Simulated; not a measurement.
# Hf3Ge: the cost of one run

Program: an electronic-structure code. Level of theory: DFT PBE, scalar-relativistic, plane waves, PAW. These are calculated values, not measurements.

**1. The starting structure**

The structure is hexagonal, space group P6/mmm (No. 191). Conventional cell: a = 5.828 Å, b = 5.828 Å, c = 2.974 Å, α = 90.00°, β = 90.00°, γ = 120.00°. Hf (site symmetry mmm) has 6 Hf at 2.91 to 2.97 Å and 2 Ge at 2.91 Å as nearest neighbours. Ge (site symmetry 6/mmm) is surrounded by 6 Hf at 2.91 Å and 2 Ge at 2.97 Å.

Coordinates:

```
Hf Ge
1.0
     5.82817    0.00000    0.00000
    -2.91409    5.04735    0.00000
     0.00000    0.00000    2.97355
Hf Ge
3 1
Cartesian
  2.9141 0.0000 0.0000
  -1.4570 2.5237 0.0000
  1.4570 2.5237 0.0000
  0.0000 0.0000 0.0000
```

The cell was relaxed beforehand at this level, from a generated guess; it needn't be the stable form of this composition. At a tolerance of 0.05 Å it has space group P6/mmm (No. 191); it has 21.87 Å³/atom, an uncorrected energy of +0.27 eV/atom over the elements.

**2. Electronic structure at the relaxed geometry**

input.yaml reads:

```yaml
crystal:
  lattice:
    - [5.8281732176, 0.0, 0.0]
    - [-2.9140866088, 5.0473460641, 0.0]
    - [0.0, 0.0, 2.9735509566]
  atoms:
    - { symbol: Hf, position: [0.5, 0.0, 0.0] }
    - { symbol: Hf, position: [0.0, 0.5, 0.0] }
    - { symbol: Hf, position: [0.5, 0.5, 0.0] }
    - { symbol: Ge, position: [0.0, 0.0, 0.0] }
basis:
  ecutwfc: 420
kpoints:
  mp_grid: { grid: [12, 12, 16] }
  band_path:
    path:
      - [[0.0, 0.0, 0.0], [0.5, 0.0, 0.0], [0.33333333, 0.33333333, 0.0], [0.0, 0.0, 0.0], [0.0, 0.0, 0.5], [0.5, 0.0, 0.5], [0.33333333, 0.33333333, 0.5], [0.0, 0.0, 0.5]]
      - [[0.5, 0.0, 0.5], [0.5, 0.0, 0.0]]
      - [[0.33333333, 0.33333333, 0.5], [0.33333333, 0.33333333, 0.0]]
    npoints: 14
hamiltonian:
  xc: pbe
scf:
  occupations: { method: gaussian, width: 0.1 }
  n_extra_bands: 10
output:
  forces: true
  stress: true
  eigenvalues: true
  populations: true
  dos: { projected: true, de: 0.02, nscf_kmesh: { grid: [15, 15, 20] } }
  bader: true
```

Command:

```console
$ dft run input.yaml --threads 1 --pin off --max-ram 2560MiB --backend cpu --events-out ev --progress --plain --runs-dir out
```

Q: Estimate wall time and peak memory on 1 thread of Intel Xeon at 2.70GHz, shared host.

About 2.1 min, with a peak of 1.1 GiB.
